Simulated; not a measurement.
# Is this MgC6 stable against decomposition?

Computed with an electronic-structure code, DFT PBE, scalar-relativistic, plane waves, PAW. All cells share a 420 eV cutoff and Γ-centred k meshes spaced at most about 0.3 Å⁻¹ (about 0.25 or finer for metals, 2π included). No spin polarisation.

Energies over the elements count from the elements' standard structures at the same level, with no fitted energy shifts.

Temperature and zero-point effects are left out. Weakly bound directions are ill-defined at this level, which has no dispersion term. The reference form of C is held partly by dispersion forces, which this level lacks.

The competitors are the elements and 1 reference phase of this chemical system (from databases or known types: Mg2C3), relaxed at the same level; other known phases may be missing.

The candidate was reached from: SmC6 type (P6/mmm).

```yaml
crystal:
  lattice:
    - [4.26469, 0.00000, 0.00000]
    - [-2.13235, 3.69333, 0.00000]
    - [0.00000, 0.00000, 7.93022]
  atoms:
    - { symbol: Mg, position: [0.00000, 0.00000, 0.00000] }
    - { symbol: C, position: [0.33332, 0.00000, 0.50000] }
    - { symbol: C, position: [0.66668, 0.00000, 0.50000] }
    - { symbol: C, position: [0.00000, 0.33332, 0.50000] }
    - { symbol: C, position: [0.00000, 0.66668, 0.50000] }
    - { symbol: C, position: [0.66668, 0.66668, 0.50000] }
    - { symbol: C, position: [0.33332, 0.33332, 0.50000] }
```

Problem. Where does it stand against these competitors?

Solution. Not stable. Its formation energy is 0.170 eV/atom. The lowest competing mixture at this composition is this:

```tsv
phase	space group	source	share of atoms	ΔE_f (eV/atom)
Mg	-	element	0.1429	-0.0019
C	-	element	0.8571	-0.0002
```

The lowest database cells of Mg (-0.0019) and C (-0.0002) lie slightly below the reference, hence the non-zero entries.

The mixture lies at 0.000 eV/atom, and the candidate lies 170 meV/atom above it (171 meV/atom from unrounded values). The candidate matches no cell in the subsets of the Crystallography Open Database and the Materials Project at hand. It is metastable at best. Whether it is a true minimum wasn't tested by phonons. It holds C–C nets (shortest 1.42 Å).
